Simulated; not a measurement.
**Trial structures of Ta2AlN3: starts and ends**

All numbers below come from an electronic-structure code, DFT PBE, scalar-relativistic, plane waves, PAW. All cells share a 420 eV cutoff and Γ-centred k meshes spaced at most about 0.3 Å⁻¹ (about 0.25 or finer for metals, 2π included). No spin polarisation in the final relaxations.

Each guess was relaxed in cell and atoms at zero pressure, within the symmetry of its start. These are static total energies at zero pressure. Coordination counts N atoms around Al and Ta (those within 1.25 times the shortest such distance or 1.15 times the sum of covalent radii; the shortest distance is added where it is long for a bond). For orderings, «n of Z unlike» gives the unlike atoms among the Z nearest shared sites at the start, averaged over those sites.

| guess | made from | start group | V start (Å³/atom) | end group | V end (Å³/atom) | coordination at the end | gap on mesh (eV) | E over the lowest end (meV/atom) |
| --- | --- | --- | --- | --- | --- | --- | --- | --- |
| 1 | Ta/Al ordered on a cell of TaN | P6/mmm | 13.3 | ? | ? | ? | ? | ? |
| 2 | Ta/Al on rock salt sites, 4.0 of 12 unlike | P-3m1 | 13.3 | P-3m1 | 10.1 | Ta 6, Al 6 | 0 | 21 |
| 3 | Ta/Al on tungsten carbide sites, 1.3 of 8 unlike | P-6m2 | 13.3 | P-6m2 | 10.4 | Ta 6, Al 6 | 0 | 0 |
| 4 | Ta/Al ordered on a cell of TaN | P-62m | 13.3 | P-62m | 11.1 | Ta 6, Al 3 | 0 | 39 |
| 5 | Ta/Al on tungsten carbide sites, 4.0 of 8 unlike | P-62m | 13.3 | P-62m | 10.5 | Ta 6, Al 6 | 0 | 160 |

Guess 1 as it starts:

```cif
data_structure
_symmetry_space_group_name_H-M 'P6/mmm'
_symmetry_Int_Tables_number 191
_cell_length_a 5.4835
_cell_length_b 5.4835
_cell_length_c 3.0718
_cell_angle_alpha 90.000
_cell_angle_beta 90.000
_cell_angle_gamma 120.000
_cell_volume 79.99
loop_
_atom_site_label
_atom_site_type_symbol
_atom_site_symmetry_multiplicity
_atom_site_Wyckoff_symbol
_atom_site_fract_x
_atom_site_fract_y
_atom_site_fract_z
_atom_site_occupancy
Ta1 Ta 2 d 0.33333 0.66667 0.50000 1
Al1 Al 1 a 0.00000 0.00000 0.00000 1
N1 N 3 f 0.50000 0.00000 0.00000 1
```

Task: Predict the end of this guess and its energy over the lowest end.

Result: It ends in space group P6/mmm (No. 191), with a = 5.460 Å, c = 2.839 Å, 12.2 Å³/atom and no gap. It lies 298 meV/atom over the lowest end, above guess 5 and so the highest of the set. Counting N atoms around Al and Ta, this end has Ta 6, Al 6 from 2.7 Å and the lowest (guess 3) has Ta 6, Al 6.

```cif
data_structure
_symmetry_space_group_name_H-M 'P6/mmm'
_symmetry_Int_Tables_number 191
_cell_length_a 5.4603
_cell_length_b 5.4603
_cell_length_c 2.8390
_cell_angle_alpha 90.000
_cell_angle_beta 90.000
_cell_angle_gamma 120.000
_cell_volume 73.31
loop_
_atom_site_label
_atom_site_type_symbol
_atom_site_symmetry_multiplicity
_atom_site_Wyckoff_symbol
_atom_site_fract_x
_atom_site_fract_y
_atom_site_fract_z
_atom_site_occupancy
Ta1 Ta 2 d 0.33333 0.66667 0.50000 1
Al1 Al 1 a 0.00000 0.00000 0.00000 1
N1 N 3 f 0.50000 0.00000 0.00000 1
```

The zero of energy is the elements' standard structures at the same level (N₂ as a molecule); no fitted shifts are applied.

Task: Is the lowest end bound against the elements?

Result: Yes: its formation energy is −0.93 eV/atom. A negative formation energy is needed for stability but isn't enough: competing phases decide.

Spin–orbit coupling, which can matter for Ta, is left out. Cells relaxed within their symmetry can be saddle points. A lower structure may well exist outside this small set. Some candidate types were left out of the draw beforehand, so a known form may be missing.

Run times: 5 of the runs behind this (PBE cell relaxation; inputs of 6 atoms) took 28 to 60 s of wall time each (median 57 s), on one thread of Intel Xeon 6975P-C (Granite Rapids). Launch command: `dft run input.yaml --threads 1 --pin off --max-ram 2560MiB --backend cpu --events-out ev --progress --plain --runs-dir out`. The hosts were shared, and the program was a development build.
